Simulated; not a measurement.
TiTe:

```xyz
2
Lattice="0.0000 3.3106 3.3106 3.3106 0.0000 3.3106 3.3106 3.3106 0.0000" Properties=species:S:1:pos:R:3 pbc="T T T"
Ti    0.0000    0.0000    0.0000
Te    1.6553    1.6553    1.6553
```

The cell comes from a database or a generator and needn't be the stable form of this composition.

Program: an electronic-structure code. Alike in all runs: potentials or basis built-in PAW; cell as given.

Question: Order these runs on this cell by their pressure, lowest first.
A. level PBE; spin off; k mesh 7 × 7 × 7; cutoff (eV) 420; smearing fermi-dirac 0.05 eV
B. level LDA+U; spin collinear, ferromagnetic start; U Ti d U = 7 eV; k mesh 5 × 5 × 5; cutoff (eV) 420; smearing gaussian 0.05 eV; hubbard projectors ortho-atomic (the default); double counting fll (the default)
C. level PBE+U; spin collinear, random start; U Ti d U = 6 eV; k mesh 5 × 5 × 5; cutoff (eV) 420; smearing gaussian 0.05 eV; hubbard projectors ortho-atomic (the default); double counting fll (the default)
D. level r2SCAN+U; spin off; U Ti d U = 4 eV; k mesh 7 × 7 × 7; cutoff (eV) 500; smearing fermi-dirac 0.05 eV; hubbard projectors ortho-atomic (the default); double counting fll (the default)

Answer: A (-6.2 GPa), D (-4.7 GPa), B (0.8 GPa), C (3.2 GPa).

Caveats: the U is typed as a test and isn't derived for this compound (some runs); the PAW data sets come from PBE, with cores solved anew for the run's functional, which leaves a small shift of forces and pressure (some runs); the magnetic or orbital state may not be the lowest (some runs); U without spin polarisation on a metal has little footing (some runs); the density of states is complete only up to the lowest level of the last band computed (some runs).

Not every run made on this cell is shown here.

Run times: 4 timed runs behind this (inputs of 2 atoms) took 2.4 to 14 s of wall time each, on 1 to 2 threads of various Arm Neoverse and Intel Xeon processors. For example: PBE single point, 2.4 s on one thread; PBE+U single point, 10 s on 2 threads; LDA+U single point, 10 s on 2 threads. Launch command of the longest: `dft run input.yaml --threads 2 --pin off --max-ram 5632MiB --backend cpu --events-out ev --progress --plain --runs-dir out`. The times give a sense of scale, and aren't a controlled comparison. The hosts were shared, and the program was a development build.
